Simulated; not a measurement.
Computed with DFT PBE, scalar-relativistic, plane waves, PAW. Settings: cutoff 420 eV, Γ-centred meshes spaced at most about 0.3 Å⁻¹, and about 0.25 Å⁻¹ or finer for metals (2π included), Gaussian smearing. Collinear spin in cells that started with moments and kept them past the coarse steps, no spin elsewhere.

Temperature and zero-point effects are left out.

Compare these two cells of CrTe₃, each relaxed at this level.

A. (site moments Cr 2.7; Te -0.2, -0.1 (×2) μB) Space group P6/mmm (No. 191), hexagonal, a = 5.236 Å, c = 5.129 Å. Around Cr lie 2 Te at 2.56 Å and 6 Te at 3.02 Å; Te on a site of symmetry 6/mmm has 2 Cr at 2.56 Å; Te on a site of symmetry -6m2 is surrounded by 3 Cr at 3.02 Å and 3 Te at 3.02 Å.

B. (site moments Cr 4.3 μB) Space group P6/mmm (No. 191), hexagonal, a = 6.406 Å, c = 3.274 Å. Cr has 6 Te at 3.20 Å and 2 Cr at 3.27 Å; around Te lie 2 Cr at 3.20 Å and 6 Te at 3.20–3.27 Å.

Question: Which would you expect to be lower, and how large is the difference?

Answer: A is lower, by 116 meV/atom. A has the anti-Li3N type, space group P6/mmm (No. 191), 30.4 Å³/atom and no gap on its mesh; B has space group P6/mmm (No. 191), 29.1 Å³/atom and no gap. Counting Te atoms around Cr (those within 1.25 times the shortest such distance or 1.15 times the sum of covalent radii; a plus sign parts nearer from farther groups), A has Cr 2+6 and B has Cr 6. A holds Te–Te nets (shortest 3.02 Å); in B the shortest Te–Te distance is 3.20 Å, near bonding range too. The lower one is the more open, so pressure narrows the difference. Even the lower one lies +0.40 eV/atom against the reference forms of the elements (uncorrected), so neither is stable at this level. Both come from invented guesses. A third cell relaxed alike, in P4/mmm, lies 240 meV/atom below the lower of the two.

These runs have no spin–orbit coupling, which can matter for Te. The magnetic state reached may not be the lowest. Cells relaxed within their symmetry can be saddle points. Some types were kept out of the candidates beforehand, so the set may lack a known form.

Timing: 3 of the runs behind this (PBE cell relaxation; inputs of 4 atoms) needed 2.5 to 6.8 min of wall time each, on one thread of Arm Neoverse V2. Launch command: `dft run input.yaml --threads 1 --pin off --max-ram 2560MiB --backend cpu --events-out ev --progress --plain --runs-dir out`. The hosts were shared with other jobs. The program was a development build.
